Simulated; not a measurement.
The calculation used an electronic-structure code, DFT PBE, scalar-relativistic, plane waves, PAW. Cutoff 420 eV, Γ-centred meshes of about 0.25 Å⁻¹ or finer for metals and 0.3 Å⁻¹ for insulators (2π included), Gaussian smearing. No spin polarisation.

Relaxed structures of Mg3S2, with energies over the first row. Coordination counts S atoms around Mg (those within 1.25 times the shortest such distance or 1.15 times the sum of covalent radii, 1.27 where that leaves under three; a plus sign parts nearer from farther groups; a slash parts the counts of unlike sites).

| # | form | sites | V (Å³/atom) | coordination | ΔE (meV/atom) |
| --- | --- | --- | --- | --- | --- |
| 1 | P6_3/mmc | Mg 4f, 2a; S 4f | 21.0 | Mg 3/6 | 0 |
| 2 | I4/mmm | Mg 2a, 4e; S 4e | 20.0 | Mg 2/5 | 70 |
| 3 | P6_3/mmc | Mg 4f, 2c; S 4f | 23.7 | Mg 2/3+1 | 132 |

A further structure, relaxed alike:

```xyz
10
Lattice="6.0584 0.0000 0.0000 -3.0292 5.2467 0.0000 0.0000 0.0000 6.9936" Properties=species:S:1:pos:R:3 pbc="T T T"
Mg    2.4301    3.3742    1.7484
Mg    1.1080    4.8293    5.2452
Mg    4.7362    1.4551    1.7484
Mg   -1.7070    3.7916    5.2452
Mg    0.5991    1.8726    5.2452
Mg    1.9212    0.4175    1.7484
S     3.0292    1.7489    5.2452
S     0.0000    3.4978    1.7484
S     0.0000    0.0000    3.4968
S     0.0000    0.0000    0.0000
```

Problem. Place it among the others.

Solution. It is the highest, 154 meV/atom above row 1, with space group P6_3/m (No. 176) and 22.2 Å³/atom. Counting S atoms around Mg, this cell has Mg 3 and row 1 has Mg 3/6. Mg is surrounded by 1 S at 2.43 Å and 2 S at 2.63 Å; S on a site of symmetry -6 has 3 Mg at 2.43 Å; S on a site of symmetry -3 has 6 Mg at 2.63 Å.

With atoms moved at random, row 1 (by 18 meV/atom) fell into a lower structure and row 2 came back. Row 3 and the further cell had no clear such test and can be saddle points.

Wall-clock times, where recorded: PBE cell relaxation (4 runs, 5 to 10 atoms), 13 to 67 s each on one thread; PBE phonon run, 5.1 min on 3 threads. They ran on AMD EPYC 9R45 (Zen 5). Launch command of the longest: `dft run input.yaml --threads 3 --pin off --max-ram 7680MiB --backend cpu --events-out ev --progress --plain --runs-dir out`. The times give a sense of scale, and aren't a controlled comparison. The hosts were shared with other jobs. The program was a development build.
